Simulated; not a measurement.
Method: DFT PBE, scalar-relativistic, plane waves, PAW. Each cell gets a short relaxation within its symmetry: 420 eV, a coarse mesh through Γ, smearing of 0.2 eV, at most 16 steps to 0.08 eV/Å and 0.8 GPa. No spin polarisation. Energies are free energies per atom, good to about 0.1 eV/atom between metallic cells, end volumes are rough, and groups of ends are read at 0.1 Å.

Two trial cells of YLu2O4, not yet relaxed:

A.

```
Y Lu O
1.0
     2.49640   -2.81011    0.00000
     2.49640    2.81011    0.00000
     0.00000    0.00000    8.88073
Y Lu O
1 2 4
Direct
  0.50000 0.50000 0.50000
  0.00000 0.00000 0.00000
  0.50000 0.50000 0.00000
  0.50000 0.00000 0.00000
  0.00000 0.50000 0.00000
  0.50000 0.00000 0.50000
  0.00000 0.50000 0.50000
```

B.

```
Y Lu O
1.0
     1.80000    1.03923    9.10000
    -1.80000    1.03923    9.10000
     0.00000   -2.07846    9.10000
Y Lu O
1 2 4
Cartesian
  0.0000 0.0000 0.0000
  0.0000 0.0000 21.4305
  0.0000 0.0000 5.8695
  0.0000 0.0000 3.4944
  0.0000 0.0000 19.3284
  0.0000 0.0000 23.8056
  0.0000 0.0000 7.9716
```

Question: Does the order of the two change on relaxation?

Answer: As given, B is lower by 2.87 eV/atom. Relaxed, B is lower by 0.98 eV/atom, so the order holds. A goes from Cmmm at 17.8 Å³/atom to P4/mmm at 18.2 Å³/atom and gains 1.95 eV/atom. B goes from R-3m at 14.6 Å³/atom to R-3m at 15.5 Å³/atom and gains 0.06 eV/atom. The closest pair in A goes from Lu–O and Y–O at 1.88 Å to Lu–O and Y–O at 2.21 Å. The closest pair in B goes from Lu–O at 2.10 Å to Lu–O at 2.16 Å. At the end: counting O atoms around Lu and Y (those within 1.25 times the shortest such distance or 1.15 times the sum of covalent radii, 1.27 where that leaves under three; a plus sign parts nearer from farther groups), A has Y 4, Lu 4 and B has Y 6, Lu 4+1.

Cost: of two of the runs behind this (PBE cell relaxation; inputs of 7 atoms), the shorter took 51 s of wall time and the longer 2.4 min, on one thread of Arm Neoverse V2. Launch command: `dft run input.yaml --threads 1 --pin off --max-ram 2560MiB --backend cpu --events-out ev --progress --plain --runs-dir out`. The hosts were shared, so the times are rough. The program was a development build.
